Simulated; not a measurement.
**Piezoelectric tensor of YSc$_{3}$O$_{6}$**

Computed with DFT PBE, scalar-relativistic, plane waves, PAW. Plane waves to 420 eV; Γ-centred k mesh 6×6×6; fixed occupations. No spin polarisation.

The cell, relaxed at this level:
```
CELL_PARAMETERS angstrom
2.73621 1.57975 4.82578
-2.73621 1.57975 4.82578
0.00000 -3.15951 4.82578
ATOMIC_POSITIONS crystal
Y 0.63614 0.63614 0.63614
Sc 0.35696 0.35696 0.35696
Sc 0.14515 0.14515 0.14515
Sc 0.85306 0.85306 0.85306
O 0.97688 0.55355 0.21980
O 0.74548 0.06236 0.45063
O 0.45063 0.74548 0.06236
O 0.55355 0.21980 0.97688
O 0.21980 0.97688 0.55355
O 0.06236 0.45063 0.74548
```

It was reached by relaxing an invented guess, and it needn't be the stable form of this composition.

Q: Give the relaxed-ion proper piezoelectric stress tensor e_iJ (C/m², Voigt columns xx yy zz yz xz xy).

A:
```
x   -0.37  0.37  0.00 -0.07  0.28 -0.05
y   -0.05  0.05  0.00  0.28  0.07  0.37
z    0.36  0.36  1.11  0.00  0.00  0.00
```
Signs follow the orientation of the cell as given.

Q: With the elastic constants (GPa, Voigt order)
C11 = 290.1, C12 = 139.3, C13 = 97.6, C14 = 11.3, C15 = 8.2, C22 = 290.1, C23 = 97.6, C24 = -11.3, C25 = -8.2, C33 = 215.2, C44 = 75.7, C46 = -8.2, C55 = 75.7, C56 = 11.3, C66 = 75.4 GPa; the others vanish.
find the strain coefficients d = e·C⁻¹ (pC/N).

A:
```
x   -2.7  2.7  0.0 -0.3  4.5 -1.3
y   -0.7  0.7  0.0  4.5  0.3  5.4
z   -0.4 -0.4  5.5  0.0  0.0  0.0
```

Time and hardware: the PBE elastic-constant run behind this (10 atoms in its input) needed 7.2 min on 4 threads of Intel Xeon 6975P-C (Granite Rapids), with a peak memory of 0.97 GiB. Command: `dft run input.yaml --threads 4 --pin off --max-ram 8192MiB --backend cpu --events-out ev --progress --plain --runs-dir out`. The host was shared with other jobs. The program was a development build.
